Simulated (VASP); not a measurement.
# Pt: nudged elastic band

Pt, defect, 15 atoms in the cell. PBE, nudged elastic band; PAW potentials Pt (PBE set).

Path: a Pt atom hops into a neighbouring Pt vacancy; Moving images: 3.

## Input

INCAR.step1:
```
PREC = Normal
ENCUT = 350
EDIFF = 1E-6
ISMEAR = 1
SIGMA = 0.1
LREAL = F
LASPH = T
NELM = 100
ALGO = Normal
LWAVE = F
LCHARG = F
IBRION = 2
NSW = 100
ISIF = 2
EDIFFG = -0.02
POTIM = 0.5
KPAR = 6
```

INCAR.step3:
```
PREC = Normal
ENCUT = 350
EDIFF = 1E-6
ISMEAR = 1
SIGMA = 0.1
LREAL = F
LASPH = T
NELM = 100
ALGO = Normal
LWAVE = F
LCHARG = F
IBRION = 1
POTIM = 0.3
NSW = 200
EDIFFG = -0.05
SPRING = -5
IMAGES = 3
KPAR = 2
```

KPOINTS:
```
Automatic mesh
0
Gamma
  5 5 5
  0 0 0
```

00/POSCAR:
```
Pt
1.0
   -3.9218000000      3.9218000000      3.9218000000
    3.9218000000     -3.9218000000      3.9218000000
    3.9218000000      3.9218000000     -3.9218000000
Pt
15
Direct
    0.5000000000      0.5000000000      0.0000000000
    0.5000000000      0.0000000000      0.5000000000
    0.0000000000      0.5000000000      0.5000000000
    0.4922960856      0.2461480428      0.2461480428
    0.0000000000      0.7538519572      0.2461480428
    0.0000000000      0.2461480428      0.7538519572
    0.5077039144      0.7538519572      0.7538519572
    0.2461480428      0.4922960856      0.2461480428
    0.7538519572      0.0000000000      0.2461480428
    0.7538519572      0.5077039144      0.7538519572
    0.2461480428      0.0000000000      0.7538519572
    0.2461480428      0.2461480428      0.4922960856
    0.7538519572      0.7538519572      0.5077039144
    0.7538519572      0.2461480428      0.0000000000
    0.2461480428      0.7538519572      0.0000000000
```

01/POSCAR:
```
Pt
1.0
   -3.9218000000      3.9218000000      3.9218000000
    3.9218000000     -3.9218000000      3.9218000000
    3.9218000000      3.9218000000     -3.9218000000
Pt
15
Direct
    0.5096454419      0.5046395353      0.0050049534
    0.5096454419      0.0050050734      0.5046396553
    0.0057401826      0.5028704536      0.5028704536
    0.3797372731      0.1902773399      0.1902773399
    0.0085735639      0.7568592904      0.2517144985
    0.0085735639      0.2517143592      0.7568591511
    0.5146926925      0.7569059436      0.7569059436
    0.2560095429      0.5014775388      0.2525513846
    0.7598165875      0.0060532942      0.2515059922
    0.7598287840      0.5083002507      0.7537650784
    0.2560410058      0.0034743666      0.7546000990
    0.2560095427      0.2525513836      0.5014775397
    0.7598287858      0.7537650794      0.5083002515
    0.7598165857      0.2515059913      0.0060532933
    0.2560410059      0.7546001000      0.0034743658
```

02/POSCAR:
```
Pt
1.0
   -3.9218000000      3.9218000000      3.9218000000
    3.9218000000     -3.9218000000      3.9218000000
    3.9218000000      3.9218000000     -3.9218000000
Pt
15
Direct
    0.5172279262      0.5073766526      0.0098514491
    0.5172279262      0.0098512657      0.5073764692
    0.0114294451      0.5057106670      0.5057106670
    0.2665239141      0.1332690948      0.1332690948
    0.0154772320      0.7590231653      0.2564542387
    0.0154772320      0.2564540593      0.7590229860
    0.5213196833      0.7606557844      0.7606557844
    0.2662938175      0.5094167662      0.2586927949
    0.7675352295      0.0102286720      0.2557979592
    0.7675354581      0.5117371475      0.7573064415
    0.2662938154      0.0076011003      0.7568784286
    0.2662938149      0.2586927936      0.5094167649
    0.7675354581      0.7573064427      0.5117371463
    0.7675352295      0.2557979580      0.0102286732
    0.2662938180      0.7568784299      0.0076011015
```

03/POSCAR:
```
Pt
1.0
   -3.9218000000      3.9218000000      3.9218000000
    3.9218000000     -3.9218000000      3.9218000000
    3.9218000000      3.9218000000     -3.9218000000
Pt
15
Direct
    0.5247357882      0.5097964470      0.0149391225
    0.5247357882      0.0149392768      0.5097966012
    0.0186184028      0.5097495038      0.5097495038
    0.1535378397      0.0763604755      0.0763604755
    0.0236641155      0.7620163223      0.2616487426
    0.0236641155      0.2616486267      0.7620162065
    0.5275706199      0.7637847536      0.7637847536
    0.2772659064      0.5120523666      0.2631787344
    0.7735927901      0.0151349205      0.2605876374
    0.7735805982      0.5130033595      0.7584682097
    0.2772973704      0.0141024344      0.7651769590
    0.2772659059      0.2631787336      0.5120523670
    0.7735805993      0.7584682105      0.5130033599
    0.7735927890      0.2605876366      0.0151349202
    0.2772973708      0.7651769598      0.0141024341
```

04/POSCAR:
```
Pt
1.0
   -3.9218000000      3.9218000000      3.9218000000
    3.9218000000     -3.9218000000      3.9218000000
    3.9218000000      3.9218000000     -3.9218000000
Pt
15
Direct
    0.5333333333      0.5128147205      0.0205186128
    0.5333333333      0.0205186128      0.5128147205
    0.0256294410      0.5128147205      0.5128147205
    0.0410372257      0.0205186128      0.0205186128
    0.0333333333      0.7666666667      0.2666666667
    0.0333333333      0.2666666667      0.7666666667
    0.5333333333      0.7666666667      0.7666666667
    0.2871852795      0.5128147205      0.2666666667
    0.7794813872      0.0205186128      0.2666666667
    0.7794813872      0.5128147205      0.7589627743
    0.2871852795      0.0205186128      0.7743705590
    0.2871852795      0.2666666667      0.5128147205
    0.7794813872      0.7589627743      0.5128147205
    0.7794813872      0.2666666667      0.0205186128
    0.2871852795      0.7743705590      0.0205186128
```

POSCAR.step1:
```
Pt
1.0
   -3.9218000000      3.9218000000      3.9218000000
    3.9218000000     -3.9218000000      3.9218000000
    3.9218000000      3.9218000000     -3.9218000000
Pt
15
Direct
    0.5000000000      0.5000000000      0.0000000000
    0.5000000000      0.0000000000      0.5000000000
    0.0000000000      0.5000000000      0.5000000000
    0.5000000000      0.2500000000      0.2500000000
    0.0000000000      0.7500000000      0.2500000000
    0.0000000000      0.2500000000      0.7500000000
    0.5000000000      0.7500000000      0.7500000000
    0.2500000000      0.5000000000      0.2500000000
    0.7500000000      0.0000000000      0.2500000000
    0.7500000000      0.5000000000      0.7500000000
    0.2500000000      0.0000000000      0.7500000000
    0.2500000000      0.2500000000      0.5000000000
    0.7500000000      0.7500000000      0.5000000000
    0.7500000000      0.2500000000      0.0000000000
    0.2500000000      0.7500000000      0.0000000000
```

POSCAR.step2:
```
Pt
1.0
   -3.9218000000      3.9218000000      3.9218000000
    3.9218000000     -3.9218000000      3.9218000000
    3.9218000000      3.9218000000     -3.9218000000
Pt
15
Direct
    0.5000000000      0.5000000000      0.0000000000
    0.5000000000      0.0000000000      0.5000000000
    0.0000000000      0.5000000000      0.5000000000
    0.0000000000      0.0000000000      0.0000000000
    0.0000000000      0.7500000000      0.2500000000
    0.0000000000      0.2500000000      0.7500000000
    0.5000000000      0.7500000000      0.7500000000
    0.2500000000      0.5000000000      0.2500000000
    0.7500000000      0.0000000000      0.2500000000
    0.7500000000      0.5000000000      0.7500000000
    0.2500000000      0.0000000000      0.7500000000
    0.2500000000      0.2500000000      0.5000000000
    0.7500000000      0.7500000000      0.5000000000
    0.7500000000      0.2500000000      0.0000000000
    0.2500000000      0.7500000000      0.0000000000
```

Commands (each step's output is kept before the next begins):
```
cat potpaw_PBE.64/Pt/POTCAR > POTCAR
cp INCAR.step1 INCAR
cp POSCAR.step1 POSCAR
mpirun -np 6 vasp_std > vasp.out
cp POSCAR.step2 POSCAR
mpirun -np 6 vasp_std > vasp.out
# 00 and 04 hold the relaxed ends, the second shifted as a whole so that the mean position stays; the images between are interpolated (pair-distance (IDPP))
cp INCAR.step3 INCAR
mpirun -np 6 vasp_std > vasp.out
```

## Result

- Barrier (eV): 1.157
- Barrier of the reverse step (eV): 1.157
- Energy of the second end over the first (eV): 0.000
- Top of the path (share of its length): 0.50
- Length of the path (Å): 3.08
- Steps of the band: 12
- Ionic steps, all stages: 18
- Electronic steps, all stages: 422

Energy along the relaxed band:

| Image | Distance along the path (Å) | Energy above the first end (eV) | Slope along the path (eV/Å) | Largest force across the path (eV/Å) |
|---|---|---|---|---|
| 0 | 0.000 | 0.000 | relaxed end |  |
| 1 | 0.770 | 0.626 | 1.324 | 0.035 |
| 2 | 1.540 | 1.157 | -0.001 | 0.022 |
| 3 | 2.309 | 0.625 | -1.323 | 0.036 |
| 4 | 3.079 | 0.000 | relaxed end |  |

The cell is Pt (16 atoms) with one Pt atom missing.

The two ends have the same energy within 0.01 eV.

Limits: the cell holds 15 atoms, so the vacancy or interstitial meets its own images and the barrier isn't that of a lone defect; the middle image stays on the straight, symmetric line between the sites; a way around it wasn't tried.

VASP 6.6.1 took 1122 s on 6 cores (AMD EPYC 9R45 (Zen 5)), a shared host.
